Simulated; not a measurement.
**perovskite-structured LaTiO₃**

Method: PBE with spin–orbit coupling; two-component spinors; PAW, 420 eV, 8×8×8 k-mesh, Gaussian smearing of 0.05 eV; PAW files: the program's generated set soft_2.

```
CELL_PARAMETERS angstrom
3.95365 0.00000 0.00000
0.00000 3.95365 0.00000
0.00000 0.00000 3.95365
ATOMIC_POSITIONS crystal
La 0.00000 0.00000 0.00000
Ti 0.50000 0.50000 0.50000
O 0.00000 0.50000 0.50000
O 0.50000 0.50000 0.00000
O 0.50000 0.00000 0.50000
```

The start was a prototype's sites filled with these elements; the Crystallography Open Database holds the compound in this structure. The ideal cubic cell shuts out tilts of the octahedra, which such structures often take.

Magnetic state: non-magnetic, site spin moments none.

The run above is the reference. The same cell was run again with other input settings; several of them aren't fit for production, so the rows show the settings' effect and aren't properties of the material.

```tsv
keys changed	outcome	ΔE (meV/atom)	P (GPa)	gap on the mesh (eV)	cell moment (μB)	largest force component (eV/Å)	SCF iterations	rough core-seconds	new warnings
none (reference)	converged	0.0	0.0	metal	0.00	0.000	–	–	–
scf.occupations.method: "gaussian" → "fermi_dirac"	converged	-0.3	0.0	metal	0.00	0.000	17	140	–
scf.algorithm: "density_mixing"; scf.occupations.method: "gaussian" → "methfessel_paxton"; scf.occupations.width: 0.05 → 0.15; scf.n_extra_bands: 16	converged	-0.2	0.0	metal	0.00	0.000	18	100	–
kpoints.mp_grid.grid: [8, 8, 8] → [12, 12, 12]	converged	-0.5	0.0	metal	0.00	0.000	18	270	–
hamiltonian.hubbard: {"sites": [{"species": "Ti", "l": "d", "u_eff": 4.0}], "double_counting": "amf"}; scf.lower_state_search: "light"	converged	–	5.8	metal	0.04	0.000	46	400	filled band counts differ across k points
scf.mixing.preconditioner: "ldos"; basis.ecutrho_ratio: 4 → 12; kpoints.mp_grid.grid: [8, 8, 8] → [4, 4, 4]	converged	16.8	0.6	metal	0.56	0.000	17	40	–
scf.mixing.algorithm: "broyden"; scf.mixing.beta: 0.9	converged	0.0	0.0	metal	0.00	0.000	20	210	–
```

ΔE is the energy with the smearing extrapolated to zero. It is left out where the change alters the Hamiltonian or the spin treatment. The varied runs start from atomic densities (corrected by the program's trained start where that serves), with the default search for lower states unless a row changes it.

Question: What happens with these changes: scf.occupations.width: 0.05 → 0.025?

Answer: outcome converged, ΔE (meV/atom) 0.0, P (GPa) 0.0, gap on the mesh (eV) metal, cell moment (μB) 0.10, largest force component (eV/Å) 0.000, SCF iterations 17, rough core-seconds 150.

Question: What happens with these changes: hamiltonian.hubbard: {"sites": [{"species": "Ti", "l": "d", "u_eff": 2.0}], "double_counting": "fll"}; hamiltonian.dispersion: "d3bjatm"?

Answer: outcome converged, P (GPa) -1.2, gap on the mesh (eV) metal, cell moment (μB) 0.90, largest force component (eV/Å) 0.000, SCF iterations 24, rough core-seconds 160, new warnings filled band counts differ across k points.

The pair part of a dispersion correction pulls inward (a three-body part mostly pushes out), and in metals and ionic crystals with large ions it often overbinds.

1 further run (cut off, refused for memory, with changed atoms or starts, or in doubt) is left out.

Of the reference: The starting moments died out; a magnetic state reached from other starts isn't excluded. No antiparallel order was tried, and in such compounds it can hold moments and open a gap where a parallel start collapses.

Hardware for the timed runs behind this: 4 threads of Intel Xeon Platinum 8488C (Sapphire Rapids). The hosts were shared with other jobs. The program was a development build.
